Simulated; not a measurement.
**Trial structures of BeZn2O3: starts and ends**

Method: DFT PBE, scalar-relativistic, plane waves, PAW. All cells share a 420 eV cutoff and Γ-centred k meshes spaced about 0.3 Å⁻¹ or finer (0.25 for metals, 2π included). No spin polarisation in the final relaxations.

Each guess was relaxed in cell and atoms at zero pressure, within the symmetry of its start. These are static total energies at zero pressure. Coordination counts O atoms around Be and Zn (those within 1.25 times the shortest such distance or 1.15 times the sum of covalent radii; a plus sign parts nearer from farther groups).

| guess | made from | start group | V start (Å³/atom) | end group | V end (Å³/atom) | coordination at the end | gap on mesh (eV) | E over the lowest end (meV/atom) |
| --- | --- | --- | --- | --- | --- | --- | --- | --- |
| 1 | a cell proposed by chemical analogy | P6_3mc | 10.1 | P6_3mc | 10.5 | Be 1+3, Zn 4 | 1.56 | 118 |
| 2 | a cell proposed by chemical analogy | Cmc2_1 | 10.1 | Cmc2_1 | 10.2 | Be 4, Zn 4 | 2.07 | 0 |
| 3 | a cell proposed by chemical analogy | P3m1 | 10.1 | ? | ? | ? | ? | ? |
| 4 | a cell proposed by chemical analogy | Imm2 | 10.1 | Imm2 | 10.3 | Be 4, Zn 4 | 1.72 | 40 |

Guess 3 as it starts:

```
CELL_PARAMETERS angstrom
3.07000 0.00000 0.00000
-1.53500 2.65870 0.00000
0.00000 0.00000 7.43000
ATOMIC_POSITIONS crystal
Be 0.00000 0.00000 0.00000
Zn 0.66667 0.33333 0.66670
Zn 0.33333 0.66667 0.33330
O 0.66667 0.33333 0.91670
O 0.00000 0.00000 0.25000
O 0.33333 0.66667 0.58330
```

Q: Predict the end of this guess and its energy over the lowest end.

A: It ends in Be and Zn ordered on zinc blende sites, space group P3m1 (No. 156), with a = 3.068 Å, c = 7.713 Å, 10.5 Å³/atom and a gap of 1.50 eV. It lies 121 meV/atom over the lowest end, above guess 1 and so the highest of the set. Counting O atoms around Be and Zn, this end has Be 1+3, Zn 4 and the lowest (guess 2) has Be 4, Zn 4.

```
Be Zn O
1.0
     3.06794    0.00000    0.00000
    -1.53397    2.65692    0.00000
     0.00000    0.00000    7.71325
Be Zn O
1 2 3
Cartesian
  0.0000 0.0000 0.0652
  1.5340 0.8856 5.2932
  0.0000 1.7713 2.4895
  1.5340 0.8856 7.2664
  0.0000 0.0000 1.6552
  0.0000 1.7713 4.4419
```

The zero of energy is the elements' standard structures at the same level (O₂ as a molecule); no fitted shifts are applied.

Q: Is the lowest end bound against the elements?

A: Yes: its formation energy is −1.834 eV/atom. A negative formation energy is needed for stability but isn't enough: competing phases decide.

Kohn–Sham gaps at this level usually fall short of measured ones. With atoms moved at random, Cmc2_1 and Imm2 came back. Without a clear test, and held by symmetry: P6_3mc and P3m1. A lower structure may well exist outside this small set. Some candidate types were left out of the draw beforehand, so a known form may be missing.

Timing: 8 of the runs behind this (PBE cell relaxation; inputs of 6 to 12 atoms) took 11 s to 4 min of wall time each (median 47 s), on one thread of Arm Neoverse V2. Launch command: `dft run input.yaml --threads 1 --pin off --max-ram 2560MiB --backend cpu --events-out ev --progress --plain --runs-dir out`. The hosts were shared with other jobs. The program was a development build.
